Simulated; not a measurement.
**What DFT gives for SrTiO3**

```
Sr Ti O
1.0
     3.94109   -0.00013    0.03323
    -0.00013    3.94639   -0.03410
     0.03338   -0.03425    3.97994
Sr Ti O
1 1 3
Cartesian
  3.8654 0.1414 0.0661
  1.9072 2.0030 1.9808
  1.9985 1.8020 0.0517
  2.0199 3.8965 1.9790
  0.2133 1.9350 1.9869
```

Single point with r2SCAN, collinear spin. Cutoff 500 eV, PAW datasets, 5×5×5 (shifted by 0.5, 0, 0 steps) k mesh, methfessel-paxton filling (width 0.0293 eV).

The state carries no moments; the state need not be the lowest.

Q: Is it stable against the elements?

A: -3.38 eV an atom against the elements' usual phases (free molecules for gases, crystals otherwise, with no correction for O₂ or N₂), so it is bound against them; other compounds may still compete. Relaxing would lower it.

Q: Is there a gap, and of what kind?

A: The gap on the k mesh is 3.02 eV; the mesh may miss the band edges, so the true gap of this level can be smaller.

Q: Which orbitals make up the band edges?

A: Within 0.7 eV of the edges, the states project mainly on O p (96 %) below the gap and on Ti d (85 %) above it.

Q: Which element gives electrons and which takes them?

A: Bader charges in e: Sr +1.63, Ti +2.29, O -1.35 to -1.24. In the mean Ti gives up most and O takes most.

Origin: a cell with some sites substituted, so it need not be a known compound. Caveats: the input typed no starting moments; an odd or shifted mesh can miss the band edges, so this level's true gap may be smaller; atoms or cell far from equilibrium.

Timing: the run behind this (5 atoms in its input) needed 65 s on one thread (processor not recorded). The program was a development build.
